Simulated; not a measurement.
input.yaml (unnamed code)

```yaml
crystal:
  lattice:
    - [2.1728641133, 0.0, 0.0]
    - [0.0, 2.1728641133, 0.0]
    - [0.0, 0.0, 2.1728641133]
  atoms:
    - { symbol: Be, position: [0.0, 0.0, 0.0] }
hamiltonian:
  xc: hse06
  pseudopotentials:
    kind: paw
    paw:
      Be: "pseudopotentials/Be.paw"
basis:
  ecutwfc: 420
  fft_grid_basis: typed
kpoints:
  mp_grid: { grid: [7, 7, 7], shift: [0, 0, 0] }
magnetization:
  spin_polarized: false
scf:
  occupations: { method: fermi_dirac, width: 0.1 }
```

Terminal output

```
Engine: dft, aarch64-unknown-linux-gnu
Pseudopotentials: kind: paw
Pseudopotential: Be, paw, valence charge 2, recommended cutoff 420 eV (normal) 
Functional definition: HSE06
  parameter a = 0.25
  parameter omega = 0.11/bohr
  exchange = pbe_x - a*pbe_x_sr(omega) + a*exact_x_sr(omega)
  correlation = pbe_c
Crystal: 1 atoms, lattice volume = 10.259 Å³
Basis set: ecut = 420 eV, 203 PW (Γ)
Bands: 5, of which v1, the nominal top of the filled ones, is band 1 counted from 1 (0 counted from 0)
Symmetry: 48 space group operations
Space group: Pm-3m (ITA 221), of the structure as read, at distance tolerance 2.2e-5 Å
k-points: 20 of 343
Non-local potential: Be, projectors of the file, l = 0: 2, l = 1: 2, l = 2: 1
PAW form: soft (Blöchl's): semilocal exchange-correlation on the pseudo side does not see the compensation charge
PAW frozen core: Be, regenerated for the run's functional, and the local potential with it (the file was generated under x = pbe(κ = 0.804, μ = 0.2195149727645171), c = pbe(β = 0.06672455060314922))
PAW one-centre angular grid: Be, 110 points (default); XC on 64 Gauss nodes
Initial density: superposition of atomic densities (neutral atoms: chi_scale 0, normalization atom), corrected by the library's trained network
Initial wavefunctions: pseudopotential atomic-orbital guess
Functional: x = pbe(κ = 0.804, μ = 0.2195149727645171), c = pbe(β = 0.06672455060314922), warm-up for x = pbe(κ = 0.804, μ = 0.2195149727645171) + 0.25 (exact − pbe) at short range (hse, ω = 0.20786987370883472 Å⁻¹), c = pbe(β = 0.06672455060314922); HSE06 as pw.x's `hse` composes it (authors' and Libxc's form: `xc: wpbeh`)
SCF iter   1: F=—  HF=-91.727062 eV  |F-HF|=—  |Δ(HF+E_count)|=         —  Δρ=6.20e-4  dr2=1.22e-5  ethr=1.77e-3  ⟨swp⟩=5.5  Hψ=454  notcnv=0
SCF iter   2: F=—  HF=-91.727100 eV  |F-HF|=—  |Δ(HF+E_count)|=   3.72e-5  Δρ=3.18e-4  dr2=3.17e-6  ethr=6.12e-7  ⟨swp⟩=2.1  Hψ=127  notcnv=0
iter 3 solved again at ethr=4.27e-11 eV; its pass at ethr=1.59e-7 eV (dr2=8.55e-10 eV) is discarded
SCF iter   3: F=—  HF=-91.727110 eV  |F-HF|=—  |Δ(HF+E_count)|=   1.00e-5  Δρ=4.97e-6  dr2=9.35e-10  ethr=4.27e-11  ⟨swp⟩=3.1  Hψ=272  notcnv=0
SCF iter   4: F=-91.727110 eV  HF=-91.727110 eV  |F-HF|=2.95e-11  |Δ(HF+E_count)|=   1.11e-9  Δρ=6.72e-7  dr2=1.13e-11  ethr=4.27e-11  ⟨swp⟩=1.9  Hψ=122  notcnv=0
SCF 1 converged in 4 iterations: F = -91.727110 eV  dr2 = 1.13e-11
Initial density: handed on by an earlier stage of this run
Initial wavefunctions: those handed on with the density
Functional: x = pbe(κ = 0.804, μ = 0.2195149727645171) + 0.25 (exact − pbe) at short range (hse, ω = 0.20786987370883472 Å⁻¹), c = pbe(β = 0.06672455060314922); HSE06 as pw.x's `hse` composes it (authors' and Libxc's form: `xc: wpbeh`)
Exchange kernel: α = 0.2500, screened, ω = 0.2079 Å⁻¹, Wigner–Seitz truncation, v(0) = 1029.4831 eV·Å³, q-mesh 7×7×7, nearest image of the exchange supercell L = 15.21 Å, pair-density grid 9×9×9, without the augmentation charges, whose exchange is taken in its separable form by FFT convolution over the k-point mesh (sized by the pseudopotential files, 15×15×15 at the most), smooth part of the exact exchange by density-matrix convolution
Frozen-core exchange: fock
iter 1 solved again at ethr=3.39e-5 eV; its pass at ethr=1.00e-1 eV (dr2=6.77e-4 eV) is discarded
SCF iter   1: F=—  HF=-91.731727 eV  |F-HF|=—  |Δ(HF+E_count)|=         —  Δρ=2.51e-3  dr2=7.43e-4  ethr=3.39e-5  ⟨swp⟩=3.4  Hψ=454  notcnv=0
SCF iter   2: F=—  HF=-91.731394 eV  |F-HF|=—  |Δ(HF+E_count)|=   3.33e-4  Δρ=1.09e-3  dr2=1.47e-4  ethr=3.38e-5  ⟨swp⟩=1.9  Hψ=122  notcnv=0
SCF iter   3: F=—  HF=-91.731564 eV  |F-HF|=—  |Δ(HF+E_count)|=   1.70e-4  Δρ=1.77e-4  dr2=4.38e-6  ethr=6.35e-6  ⟨swp⟩=1.9  Hψ=122  notcnv=0
SCF iter   4: F=-91.731562 eV  HF=-91.731562 eV  |F-HF|=1.40e-9  |Δ(HF+E_count)|=   1.84e-6  Δρ=8.63e-6  dr2=2.00e-8  ethr=1.70e-7  ⟨swp⟩=1.9  Hψ=123  notcnv=0
SCF 2 converged in 4 iterations: F = -91.731562 eV  dr2 = 2.00e-8
hybrid outer 1: dexx = +2.623e-4 eV, tail = 1.58e-7 eV
Exchange kernel: α = 0.2500, screened, ω = 0.2079 Å⁻¹, Wigner–Seitz truncation, v(0) = 1029.4831 eV·Å³, q-mesh 7×7×7, nearest image of the exchange supercell L = 15.21 Å, pair-density grid 9×9×9, without the augmentation charges, whose exchange is taken in its separable form by FFT convolution over the k-point mesh (sized by the pseudopotential files, 15×15×15 at the most), smooth part of the exact exchange by density-matrix convolution
Frozen-core exchange: fock
SCF iter   1: F=—  HF=-91.731567 eV  |F-HF|=—  |Δ(HF+E_count)|=         —  Δρ=1.04e-5  dr2=6.45e-9  ethr=5.00e-8  ⟨swp⟩=4.7  Hψ=366  notcnv=0
SCF iter   2: F=-91.731567 eV  HF=-91.731567 eV  |F-HF|=4.16e-10  |Δ(HF+E_count)|=  7.52e-10  Δρ=5.11e-6  dr2=1.69e-9  ethr=3.06e-10  ⟨swp⟩=2.0  Hψ=124  notcnv=0
SCF 3 converged in 2 iterations: F = -91.731567 eV  dr2 = 1.69e-9
hybrid outer 2: dexx = +3.517e-9 eV, tail = 3.72e-9 eV, Δε = 5.63e-4 eV (about 8.14e-5 eV left of the loop's levels)
hybrid SCF converged: 2 outer / 6 inner (+4 warm-up), last move |dexx| = 3.52e-9 eV, tail = 3.72e-9 eV
Stability not checked: this state was not tested for a lower state beside it, because the functional holds exact exchange (a hybrid, or Hartree-Fock), whose exchange loop this test does not read (fock_operator; see scf.lower_state_search)
Free energy (F): -91.731567 eV
Frozen-core exchange: fock
Harris-Foulkes:  -91.731567 eV  (|F-HF|=4.16e-10)
Internal energy: -91.717400 eV  (E = F + TS)
E sigma→0 (E₀):  -91.724484 eV
Entropy (-TS):   -0.014166 eV (-14.166 meV/atom)
Fermi energy:    5.536895 eV
--- Per-component energies (eV) ---
  E_band       = 2.235694
  E_kinetic    = 18.065996
  E_local      = 0.963091  (includes V_loc(G=0)·N_el)
  E_nonlocal   = 4.993056
  E_hartree    = 0.058535
  E_xc         = -15.508350
  E_vxc        = -15.981773  (∫ρ·V_xc dr)
  E_exx        = -2.258320  (= α·E_x^exact, valence–valence)
  E_paw        = -60.417104  (= ΣΔE_a)
  E_vpaw       = -1.405113  (= ΣTr[D̂ρ^β])
  E_aug_tail   = -0.000001  (compensation charges beyond the density's cutoff)
  E_ewald      = -37.605737
  E_core_change = -0.008567  (= ΣΔE_core)
  E_smearing   = -0.014166  (= −TS)
  E_closure    = -0.000000  (closes the sum)
  Σ components = -91.731567   (vs F -91.731567, Δ=0.00e0)
--- Band table (eV; the first three rows and the last of 20) ---
  k-point 0: bands = ["-5.5607", "20.3747", "20.3747"]
  k-point 1: bands = ["-4.9846", "15.6097", "20.8905"]
  k-point 2: bands = ["-3.2649", "9.6833", "22.2983"]
  k-point 19: bands = ["9.6442", "11.7005", "11.7005"]
  guard bands above this table: 2 of the run's 5 bands. The solve was not asked for them (output.publish_guard_bands: true or output.eigenvalues: true publishes all)
```

Command:

```sh
dft run input.yaml --threads 4 --pin off --max-ram 8192MiB --backend cpu --events-out ev --progress --plain --runs-dir out
```

On 4 threads of Arm Neoverse V1 (shared host) this took about 1.2 s of wall time and 3.2 s of CPU time, with 0.41 GiB at the peak.
